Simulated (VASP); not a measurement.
# Settings for HfO₂: band gap

HfO₂, Fm-3m (no. 225), 3 atoms in the cell. MBJ (alpha 0.488, beta 0.5, e 1); PAW potentials Hf_sv, O (PBE set). VASP 6.6.1.

Wanted: smallest gap over path and mesh within 0.02 eV; direct gap, path and mesh within 0.02 eV.

POSCAR:
```
HfO2
1.0
    0.0000000000      2.5575000000      2.5575000000
    2.5575000000      0.0000000000      2.5575000000
    2.5575000000      2.5575000000      0.0000000000
Hf O
1 2
Direct
    0.0000000000      0.0000000000      0.0000000000
    0.7500000000      0.7500000000      0.7500000000
    0.2500000000      0.2500000000      0.2500000000
```

The series start from ENCUT (eV): 520; k mesh: 6 x 6 x 6; Potential files: Hf_pv, O; PREC: Accurate; LASPH: yes; EDIFF (eV): 1e-6; mixing and start: Broyden, LMIXTAU. Each series keeps the choices made before it, and each single choice may use up half of a tolerance. Times cover all steps of a run.

## ENCUT (eV)

| ENCUT (eV) | Smallest gap over path and mesh (eV) | Direct gap, path and mesh (eV) | Time (s) |
|---|---|---|---|
| 300 | 6.017 | 6.049 | 28 |
| 350 | 5.919 | 5.932 | 28 |
| 400 | 5.903 | 5.913 | 25 |
| 450 | 5.902 | 5.910 | 36 |
| 520 | 5.909 | 5.919 | 40 |
| 600 | 5.913 | 5.925 | 41 |
| 700 | 5.918 | 5.931 | 45 |
| 800 | 5.922 | 5.933 | 55 |
| 900 | 5.922 | 5.933 | 59 |
| 1000 | 5.922 | 5.933 | 67 |
| 1200 (reference) | 5.923 | 5.934 | 84 |

Chosen: 600, the loosest value from which every tighter one stays within half of the tolerance.

## k mesh

| k mesh | Smallest gap over path and mesh (eV) | Direct gap, path and mesh (eV) | Time (s) |
|---|---|---|---|
| 4 x 4 x 4 | 5.913 | 5.925 | 35 |
| 6 x 6 x 6 | 5.913 | 5.925 | 41 |
| 8 x 8 x 8 | 5.913 | 5.925 | 49 |
| 10 x 10 x 10 (reference) | 5.913 | 5.925 | 59 |

Chosen: 4 x 4 x 4.

## Potential files

| Potential files | Smallest gap over path and mesh (eV) | Direct gap, path and mesh (eV) | Time (s) |
|---|---|---|---|
| Hf, O | 5.568 | 5.568 | 27 |
| Hf_pv, O | 5.913 | 5.925 | 35 |
| Hf_sv, O (reference) | 5.912 | 5.942 | 33 |

Chosen: Hf_sv, O; the one before it in the list is off by more than half of the tolerance.

## PREC

| PREC | Smallest gap over path and mesh (eV) | Direct gap, path and mesh (eV) | Time (s) |
|---|---|---|---|
| Low | 5.915 | 5.954 | 18 |
| Normal | 5.913 | 5.943 | 22 |
| Accurate (reference) | 5.912 | 5.942 | 33 |

Chosen: Normal.

## LASPH

| LASPH | Smallest gap over path and mesh (eV) | Direct gap, path and mesh (eV) | Time (s) |
|---|---|---|---|
| no | 5.935 | 5.960 | 12 |
| yes (reference) | 5.913 | 5.943 | 22 |

Chosen: yes; the one before it in the list is off by more than half of the tolerance.

## EDIFF (eV)

| EDIFF (eV) | Smallest gap over path and mesh (eV) | Direct gap, path and mesh (eV) | Time (s) |
|---|---|---|---|
| 0.001 | 5.913 | 5.943 | 15 |
| 0.0001 | 5.913 | 5.942 | 17 |
| 1e-5 | 5.913 | 5.943 | 19 |
| 1e-6 | 5.913 | 5.943 | 22 |
| 1e-7 (reference) | 5.913 | 5.943 | 25 |

Chosen: 0.001.

## Mixing and start

| Mixing and start | Smallest gap over path and mesh (eV) | Direct gap, path and mesh (eV) | Time (s) |
|---|---|---|---|
| Broyden, LMIXTAU | 5.913 | 5.943 | 15 |
| LMIXTAU off | 5.911 | 5.941 | 21 |
| IMIX 1, AMIX 0.2 | 5.911 | 5.940 | 33 |
| IMIX 1, AMIX 0.4 | 5.912 | 5.942 | 21 |
| AMIX 0.2 | 5.918 | 5.944 | 29 |
| ALGO Fast | 5.913 | 5.943 | 18 |
| no PBE start | 5.914 | 5.944 | 20 |

Chosen: Broyden, LMIXTAU; no other choice that stays within half of the tolerance saves 30 % of the time.

Also changed on the way: bands in all (NBANDS): 19.

## All choices together

| Input | Smallest gap over path and mesh (eV) | Direct gap, path and mesh (eV) |
|---|---|---|
| program defaults, coarse mesh (naive) | 5.925 | 5.939 |
| chosen settings | 5.913 | 5.943 |
| reference settings throughout | 5.923 | 5.951 |

The tolerance is met.

## The input

INCAR.step1:
```
PREC = Normal
ENCUT = 600
EDIFF = 1E-5
ISMEAR = 0
SIGMA = 0.02
LREAL = F
LASPH = T
GGA_COMPAT = F
ALGO = Normal
NELM = 150
ISIF = 2
LWAVE = T
LCHARG = F
GGA = PE
NBANDS = 19
KPAR = 4
```

INCAR.step2:
```
PREC = Normal
ENCUT = 600
EDIFF = 0.001
ISMEAR = 0
SIGMA = 0.02
LREAL = F
LASPH = T
GGA_COMPAT = F
ALGO = Normal
NELM = 300
ISIF = 0
LWAVE = F
LCHARG = F
ISTART = 1
METAGGA = MBJ
CMBJA = 0.488
CMBJB = 0.5
CMBJE = 1.0
NBANDS = 19
LMIXTAU = T
KPAR = 4
```

KPOINTS:
```
Automatic mesh
0
Gamma
  4 4 4
  0 0 0
```

KPOINTS_OPT:
```
path GXWKGLUWLK,UX
4
line-mode
reciprocal
 0.0000000000  0.0000000000  0.0000000000  G
 0.5000000000  0.0000000000  0.5000000000  X

 0.5000000000  0.0000000000  0.5000000000  X
 0.5000000000  0.2500000000  0.7500000000  W

 0.5000000000  0.2500000000  0.7500000000  W
 0.3750000000  0.3750000000  0.7500000000  K

 0.3750000000  0.3750000000  0.7500000000  K
 0.0000000000  0.0000000000  0.0000000000  G

 0.0000000000  0.0000000000  0.0000000000  G
 0.5000000000  0.5000000000  0.5000000000  L

 0.5000000000  0.5000000000  0.5000000000  L
 0.6250000000  0.2500000000  0.6250000000  U

 0.6250000000  0.2500000000  0.6250000000  U
 0.5000000000  0.2500000000  0.7500000000  W

 0.5000000000  0.2500000000  0.7500000000  W
 0.5000000000  0.5000000000  0.5000000000  L

 0.5000000000  0.5000000000  0.5000000000  L
 0.3750000000  0.3750000000  0.7500000000  K

 0.6250000000  0.2500000000  0.6250000000  U
 0.5000000000  0.0000000000  0.5000000000  X
```

Commands (each step's output is kept before the next begins):
```
cat potpaw_PBE.64/Hf_sv/POTCAR potpaw_PBE.64/O/POTCAR > POTCAR
cp INCAR.step1 INCAR
mpirun -np 4 vasp_std > vasp.out
cp INCAR.step2 INCAR
mpirun -np 4 vasp_std > vasp.out
```

The naive input happens to agree within the tolerance here, in 10 s.

Limits: With a threshold this loose another algorithm can end at slightly other gaps.

The chosen input took VASP 6.6.1 15 s on 4 cores (Intel Xeon Platinum 8259CL @ 2.50GHz (Skylake/Cascade Lake)), a shared host.

## An input that fails: ICHARG 11

VASP's message: ERROR: charge density could not be read from file CHGCAR for ICHARG>10.

Changes against the starting input:
```
(step 2)
+ ICHARG = 11
```
